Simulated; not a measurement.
Input

```yaml
crystal:
  lattice:
    - [2.7760143388, 0.0, 0.0]
    - [-1.3880071694, 2.4040989387, 0.0]
    - [0.0, 0.0, 4.6257974714]
  atoms:
    - { symbol: Pd, position: [0.3333333333, 0.6666666667, 0.25] }
    - { symbol: Pd, position: [0.6666666667, 0.3333333333, 0.75] }
hamiltonian:
  xc: pbe
  pseudopotentials:
    kind: paw_fr
    paw:
      Pd: "pseudopotentials/Pd.paw"
basis:
  ecutwfc: 420
  fft_grid_basis: typed
kpoints:
  mp_grid: { grid: [13, 13, 7], shift: [0, 0, 0] }
magnetization:
  noncollinear: true
  spin_orbit: true
scf:
  occupations: { method: fermi_dirac, width: 0.1 }
```

and its output:

```
Engine: dft, x86_64-unknown-linux-gnu
Pseudopotentials: kind: paw_fr
Pseudopotential: Pd, paw_fr, valence charge 18, recommended cutoff 420 eV (normal) 
Functional definition: PBE
  parameter kappa = 0.804
  parameter beta = 0.06672455060314922
  exchange = pbe_x(kappa = kappa, mu = beta*pi^2/3)
  correlation = pbe_c(beta = beta)
non-collinear run that drives no moment, with spin-orbit: no starting moment large enough to seed its density (crystal.atoms[].spin), no starting occupations that ask for one, no magnetisation constraint and no magnetic field, so the semilocal B_xc is pinned to zero
Crystal: 2 atoms, lattice volume = 30.872 Å³
Basis set: ecut = 420 eV, 591 PW (Γ)
Bands: 44, of which v1, the nominal top of the filled ones, is band 36 counted from 1 (35 counted from 0)
Symmetry: 24 space group operations + 24 with time reversal
Magnetic group: BNS 194.264 (UNI 1494), of the structure as read, at distance tolerance 3.1e-5 Å
k-points: 84 of 1183
Projection manifold: j_resolved (fully-relativistic pseudo-atomic orbitals)
Non-local potential: Pd, projectors of the file, l = 0: 2, l = 1: 4, l = 2: 4, l = 3: 2
PAW form: soft (Blöchl's): semilocal exchange-correlation on the pseudo side does not see the compensation charge
PAW one-centre angular grid: Pd, 590 points (default); XC on 64 Gauss nodes
Initial density: superposition of atomic densities (chi_scale 0.1, normalization cell)
Initial wavefunctions: pseudopotential atomic-orbital guess
Functional: x = pbe(κ = 0.804, μ = 0.2195149727645171), c = pbe(β = 0.06672455060314922)
SCF iter   1: F=—  HF=-13951.707144 eV  |F-HF|=—  |Δ(HF+E_count)|=         —  Δρ=1.50e-1  dr2=7.10e0  dr2_m=0.00e0 (ungated)  ethr=3.10e-3  |M|=0.00e0 ∫|m|=0.00e0 μB  |m|>n=0.0e0 m-floor=0.0e0 τ_xc=0.0e0  β_m=0.30  ⟨swp⟩=8.3  Hψ=9475  notcnv=0  defer=22
spin=Noncollinear: Kerker preconditioning applied to the charge; magnetization (m_x, m_y, m_z) channels mix plain (no charge-response kernel on spin).
SCF iter   2: F=—  HF=-13950.456122 eV  |F-HF|=—  |Δ(HF+E_count)|=    1.25e0  Δρ=8.76e-2  dr2=2.45e0  dr2_m=0.00e0 (ungated)  ethr=3.10e-3  |M|=0.00e0 ∫|m|=0.00e0 μB  |m|>n=0.0e0 m-floor=0.0e0 τ_xc=0.0e0  β_m=0.50  ⟨swp⟩=2.0  Hψ=3204  notcnv=0  defer=108
SCF iter   3: F=—  HF=-13949.846523 eV  |F-HF|=—  |Δ(HF+E_count)|=   6.10e-1  Δρ=2.19e-2  dr2=6.70e-2  dr2_m=0.00e0 (ungated)  ethr=3.10e-3  |M|=0.00e0 ∫|m|=0.00e0 μB  |m|>n=0.0e0 m-floor=0.0e0 τ_xc=0.0e0  β_m=0.75  ⟨swp⟩=2.1  Hψ=2899  notcnv=0  defer=108
SCF iter   4: F=—  HF=-13949.852735 eV  |F-HF|=—  |Δ(HF+E_count)|=   6.21e-3  Δρ=3.60e-3  dr2=4.18e-3  dr2_m=0.00e0 (ungated)  ethr=1.86e-4  |M|=0.00e0 ∫|m|=0.00e0 μB  |m|>n=0.0e0 m-floor=0.0e0 τ_xc=0.0e0  β_m=0.88  ⟨swp⟩=2.0  Hψ=3781  notcnv=0  defer=142
SCF iter   5: F=—  HF=-13949.852620 eV  |F-HF|=—  |Δ(HF+E_count)|=   1.15e-4  Δρ=1.13e-3  dr2=2.41e-4  dr2_m=0.00e0 (ungated)  ethr=1.16e-5  |M|=0.00e0 ∫|m|=0.00e0 μB  |m|>n=0.0e0 m-floor=0.0e0 τ_xc=0.0e0  β_m=0.94  ⟨swp⟩=2.0  Hψ=2596  notcnv=0  defer=142
SCF iter   6: F=—  HF=-13949.852686 eV  |F-HF|=—  |Δ(HF+E_count)|=   6.64e-5  Δρ=2.40e-4  dr2=1.64e-5  dr2_m=0.00e0 (ungated)  ethr=6.69e-7  |M|=0.00e0 ∫|m|=0.00e0 μB  |m|>n=0.0e0 m-floor=0.0e0 τ_xc=0.0e0  β_m=0.97  ⟨swp⟩=2.7  Hψ=3330  notcnv=0  defer=142
SCF iter   7: F=—  HF=-13949.852689 eV  |F-HF|=—  |Δ(HF+E_count)|=   2.76e-6  Δρ=5.74e-5  dr2=9.26e-7  dr2_m=0.00e0 (ungated)  ethr=4.56e-8  |M|=0.00e0 ∫|m|=0.00e0 μB  |m|>n=0.0e0 m-floor=0.0e0 τ_xc=0.0e0  β_m=0.98  ⟨swp⟩=2.0  Hψ=2515  notcnv=0  defer=142
SCF iter   8: F=-13949.852689 eV  HF=-13949.852689 eV  |F-HF|=7.23e-9  |Δ(HF+E_count)|=   5.43e-8  Δρ=8.53e-6  dr2=1.97e-8  dr2_m=0.00e0 (ungated)  ethr=2.78e-10  |M|=0.00e0 ∫|m|=0.00e0 μB  |m|>n=0.0e0 m-floor=0.0e0 τ_xc=0.0e0  ⟨swp⟩=3.0  Hψ=4263  notcnv=0
SCF 1 converged in 8 iterations: F = -13949.852689 eV  dr2 = 1.97e-8
SCF converged after 8 iterations
Magnetization: |M| = 0.0000 μB,  M = (+0.0000, +0.0000, +0.0000) μB
Absolute magnetization: 0.0000 μB (∫|m|)
  site 0: m = (+0.0000, +0.0000, +0.0000) μB, |m| = 0.0000 μB  (R = 1.15 Å)
  site 1: m = (+0.0000, +0.0000, +0.0000) μB, |m| = 0.0000 μB  (R = 1.15 Å)
Free energy (F): -13949.852689 eV
Harris-Foulkes:  -13949.852689 eV  (|F-HF|=7.23e-9)
Internal energy: -13949.716537 eV  (E = F + TS)
E sigma→0 (E₀):  -13949.784613 eV
Entropy (-TS):   -0.136152 eV (-68.076 meV/atom)
Fermi energy:    18.694337 eV
--- Per-component energies (eV) ---
  E_band       = -310.073379
  E_kinetic    = 1026.071503
  E_local      = -3624.993533  (includes V_loc(G=0)·N_el)
  E_nonlocal   = 432.321086
  E_hartree    = 1468.508981
  E_xc         = -336.811224
  E_vxc        = -422.515771  (∫ρ·V_xc dr)
  E_paw        = -7503.274450  (= ΣΔE_a)
  E_vpaw       = -657.981971  (= ΣTr[D̂ρ^β])
  E_aug_tail   = 0.000454  (compensation charges beyond the density's cutoff)
  E_ewald      = -5411.539354
  E_smearing   = -0.136152  (= −TS)
  E_closure    = -0.000000  (closes the sum)
  Σ components = -13949.852689   (vs F -13949.852689, Δ=0.00e0)
```

The run behind this (2 atoms in its input) took 27 s on one thread (processor not recorded). The program was a development build.
